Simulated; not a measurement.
Level of theory: DFT PBE, scalar-relativistic, plane waves, PAW. All cells share a 420 eV cutoff and Γ-centred k meshes spaced at most about 0.3 Å⁻¹ (about 0.25 or finer for metals, 2π included). No spin polarisation.

All energies are static (0 K, no zero-point motion).

Compare these two cells of Si2Sn5, each relaxed at this level.

A.

```xyz
7
Lattice="4.2064 0.0000 0.0000 0.0000 4.2064 0.0000 0.0000 0.0000 10.6150" Properties=species:S:1:pos:R:3 pbc="T T T"
Si    0.0000    2.1032    9.2167
Si    2.1032    0.0000    9.2167
Sn    0.0000    2.1032    6.4435
Sn    2.1032    0.0000    6.4435
Sn    0.0000    2.1032    3.2744
Sn    2.1032    0.0000    3.2744
Sn    2.1032    2.1032    0.5449
```

B.

```xyz
7
Lattice="-3.9941 3.9941 2.7566 3.9941 -3.9941 2.7566 3.9941 3.9941 -2.7566" Properties=species:S:1:pos:R:3 pbc="T T T"
Si    0.0000    3.9941    0.0000
Si    3.9941    0.0000    0.0000
Sn    1.6118    1.6118    2.7566
Sn    2.3823    2.3823    0.0000
Sn   -1.6118    1.6118    2.7566
Sn    1.6118   -1.6118    2.7566
Sn    0.0000    0.0000    0.0000
```

Question: Which is lower in energy, and by how much?

Answer: B is lower, by 39 meV/atom. A has space group P4mm (No. 99), 26.8 Å³/atom and no gap on its mesh; B has space group I4/mmm (No. 139), 25.1 Å³/atom and no gap. Counting Sn atoms around Si (those within 1.25 times the shortest such distance or 1.15 times the sum of covalent radii, 1.27 where that leaves under three), A has Si 3 and B has Si 4. The denser one is the lower, and pressure would at first widen the difference. Even the lower one lies +0.29 eV/atom against the reference forms of the elements (uncorrected), so neither is stable at this level. Both come from invented guesses.

Cells relaxed within their symmetry can be saddle points.
